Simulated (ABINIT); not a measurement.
Runs of ABINIT 10.8.3 (patched build) on CrB2. Symmetry: Fm-3m, No. 225, cubic system. Conventional cell: a = 4.818 Å, b = 4.818 Å, c = 4.818 Å, α = 90.00°, β = 90.00°, γ = 90.00°. Cr (site symmetry m-3m) has 8 B at 2.09 Å as nearest neighbours. B (site symmetry -43m) is surrounded by 4 Cr at 2.09 Å. The cell was built by a generator and needn't be a form met in nature.

| task | level | potentials or basis | U | cell | k mesh | cutoff (eV) | double counting (usepawu) | fine-grid cutoff | cell freedom (optcell) | optimiser (ionmov) | cutoff smearing ecutsm (Ha) | gap on the mesh (eV) | pressure (GPa) | moment (μB) |
| --- | --- | --- | --- | --- | --- | --- | --- | --- | --- | --- | --- | --- | --- | --- |
| single point | PBE+U | JTH PAW PBE v2.0 | Cr d U = 6.2 eV, J = 0.7 eV | cell squeezed | 8 × 8 × 8 | 463 | 1 | 925.187 eV | - | - | - | none | - | (a) |
| relaxation of cell and atoms | PBE | unnamed-code PAW PBE default generated set, frozen core | - | relaxed | 8 × 8 × 8 | 335 | - | 669.4 eV | 2 | 2 | 0.5 | none | - | 1.28 |
| relaxation of cell and atoms | PBEsol+U | JTH PAW PBE v2.0 | Cr d U = 5.3 eV | relaxed | 8 × 8 × 8 | 626 | 1 | 1224.51 eV | 2 | 2 | 0.5 | none | 0.0 | 2.54 |
| single point | PBEsol+U | JTH PAW PBE v2.0 | Cr d U = 5.3 eV | cell relaxed | 8 × 8 × 8 | 626 | 1 | 1224.51 eV | - | - | - | none | -0.2 | 2.54 |
| phonons | PBE+U | JTH PAW PBE v2.0 | Cr d U = 6.2 eV, J = 0.7 eV | volume scaled by 0.92 | 6 × 6 × 6, with 4 shifts | 463 | 1 | 925.187 eV | - | - | - | - | - | 1.93 |

Alike in all rows: spin collinear, ferromagnetic start; smearing fermi-dirac 0.05 eV.

**Question.** Estimate the missing entries.

**Answer.** (a) 2.26.

Caveats: a cell with one magnetic atom can't hold antiferromagnetic order, which such compounds often take; the U is typed as a test and isn't derived for this compound (some runs); the PAW data sets were made with another functional, which shifts forces and pressure a little (some runs); the atomic spheres overlap (some runs).

A gap of «none» marks a metal or a gap under the smearing width.

Wall time of the runs: PBE+U single point (3 atoms), 38 s; PBEsol+U single point (3 atoms), 81 s; PBE cell relaxation (3 atoms), 2.7 min; PBEsol+U cell relaxation (3 atoms), 6.3 min; PBE+U phonon run, 9.4 min. They ran on one thread of Arm Neoverse V2. The times give a sense of scale, and aren't a controlled comparison. The hosts were shared with other jobs.
